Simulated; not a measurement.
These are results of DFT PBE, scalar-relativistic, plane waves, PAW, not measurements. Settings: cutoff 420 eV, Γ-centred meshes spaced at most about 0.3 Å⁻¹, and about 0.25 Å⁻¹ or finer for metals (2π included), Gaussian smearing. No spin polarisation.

Temperature and zero-point effects are left out.

Compare these two cells of SnBr₄Cl, each relaxed at this level.

A.

```xyz
6
Lattice="4.7970 0.0000 0.0000 0.0000 4.7970 0.0000 0.0000 0.0000 8.5203" Properties=species:S:1:pos:R:3 pbc="T T T"
Sn    2.3985    2.3985    0.0000
Br    2.3985    0.0000    1.7902
Br    2.3985    0.0000    6.7301
Br    0.0000    2.3985    6.7301
Br    0.0000    2.3985    1.7902
Cl    0.0000    0.0000    4.2602
```

B.

```xyz
6
Lattice="5.4985 0.0000 0.0000 0.0000 5.4985 0.0000 0.0000 0.0000 8.4605" Properties=species:S:1:pos:R:3 pbc="T T T"
Sn    0.0000    0.0000    0.0000
Br    2.7492    0.0000    0.0000
Br    0.0000    2.7492    0.0000
Br    0.0000    0.0000    2.5156
Br    0.0000    0.0000    5.9450
Cl    2.7492    2.7492    4.2303
```

Question: Which would you expect to be lower, and how large is the difference?

Answer: B is lower, by 159 meV/atom. A has space group P4/mmm (No. 123), 32.7 Å³/atom and no gap on its mesh; B has space group P4/mmm (No. 123), 42.6 Å³/atom and no gap. Counting Br or Sn atoms around Cl (for each partner element, those within 1.25 times its shortest distance or 1.15 times the sum of covalent radii, where it is the nearest in units of that sum or under 1.3; a plus sign parts groups by distance over the sum of covalent radii; the shortest distance is added where it exceeds 1.18 times the sum of covalent radii), A has Cl 8 from 3.4 Å and B has Cl 8+8 from 4.2 Å. In A, around Sn lie 8 Br at 2.99 Å; Br has 2 Sn at 2.99 Å, 5 Br at 3.39–3.58 Å and 2 Cl at 3.44 Å; Cl has 8 Br at 3.44 Å (long against covalent radii, as for large ions). In B, Sn is surrounded by 2 Br at 2.52 Å and 4 Br at 2.75 Å; Br on a site of symmetry mmm is surrounded by 2 Sn at 2.75 Å; Cl is surrounded by 8 Br at 4.25 Å (long against covalent radii, as for large ions); 1 more site not described. Both come from invented guesses. The lowest form computed isn't among them: it has space group P4mm (No. 99), 42.2 Å³/atom and lies 29 meV/atom below the best shown.

Weakly bound directions are ill-defined at this level, which has no dispersion term (P4/mmm at 32.7 Å³/atom, P4/mmm at 42.6 Å³/atom), and this can change margins and order among such cells. In P4/mmm at 32.7 Å³/atom, P4/mmm at 42.6 Å³/atom an odd number of electrons in the primitive cell allows no gap without spin; a larger cell or a magnetic state could open one. Cells relaxed within their symmetry can be saddle points. Some types were kept out of the candidates beforehand, so the set may lack a known form.
